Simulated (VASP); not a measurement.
# PbSe: G0W0 on PBE, by volume over the given one and cell

PbSe, Fm-3m (no. 225), 2 atoms in the cell. PBE, GW; PAW potentials Pb_d_GW, Se_GW (PBE set).

| Volume over the given one | Cell | Quasiparticle gap on the mesh (eV) | Gap of the starting point on the mesh (eV) | Quasiparticle gap at the zone centre (eV) | Starting gap at the zone centre (eV) | Correction of the gap between the band edges on the mesh (eV) | Time (s) |
|---|---|---|---|---|---|---|---|
| 0.97 | scale = 0.97 | 0.48 | 0.18 | 6.80 | 6.80 | 0.30 | 180 |
| 1 | as given | 0.60 | 0.29 | 6.61 | 6.59 | 0.31 | 169 |
| 1.03 | scale = 1.03 | 0.70 | 0.38 | 6.42 | 6.39 | 0.32 | 188 |

Limits: row 1: the starting gap is close to zero, so the screening is too strong; spin-orbit coupling is left out, which can change the gap by several tenths of an eV or more with Pb; the gaps are those between levels on the mesh, so a band edge that lies off it isn't seen.

## Input of the first row

INCAR.step1:
```
PREC     = Accurate       # precision mode
ENCUT    = 300            # plane-wave cutoff, eV
ISMEAR   = 0              # smearing method
SIGMA    = 0.05           # smearing width, eV
LASPH    = True           # aspherical terms in the spheres
LREAL    = False          # projectors in reciprocal space
GGA      = PE             # functional
ALGO     = Normal         # electronic algorithm
EDIFF    = 1E-8           # SCF threshold, eV
NELM     = 150            # most SCF steps
LWAVE    = True           # write WAVECAR
LCHARG   = False          # write CHGCAR
KPAR     = 4             
```

INCAR.step2, as INCAR.step1 but for:
```
- ALGO = Normal
- NELM = 150
+ ALGO = Exact
+ NELM = 1
+ ISTART = 1
+ NBANDS = 196
+ LOPTICS = True
```

INCAR.step3, as INCAR.step2 but for:
```
- ALGO = Exact
- NELM = 1
- EDIFF = 1E-8
- LWAVE = True
- LOPTICS = True
+ ALGO = EVGW0
+ NBANDSGW = 15
+ ENCUTGW = 130
+ NOMEGA = 96
+ PRECFOCK = Fast
+ LWAVE = False
+ NELMGW = 1
+ OMEGAMAX = 20
```

KPOINTS:
```
k-points
0
Gamma
  4 4 4
```

POSCAR:
```
PbSe
1.0
    0.0000000000      3.0297322296      3.0297322296
    3.0297322296      0.0000000000      3.0297322296
    3.0297322296      3.0297322296      0.0000000000
Pb Se
1 1
Direct
    0.0000000000      0.0000000000      0.0000000000
    0.5000000000      0.5000000000      0.5000000000
```

Commands (each step's output is kept before the next begins):
```
cat potpaw_PBE.64/Pb_d_GW/POTCAR potpaw_PBE.64/Se_GW/POTCAR > POTCAR
cp INCAR.step1 INCAR
mpirun -np 4 vasp_std > vasp.out
cp INCAR.step2 INCAR
mpirun -np 4 vasp_std > vasp.out
cp INCAR.step3 INCAR
mpirun -np 4 vasp_std > vasp.out
```

VASP 6.6.1 took 180 s on 4 cores (AMD EPYC 7R43 (Zen 3)), a shared host.
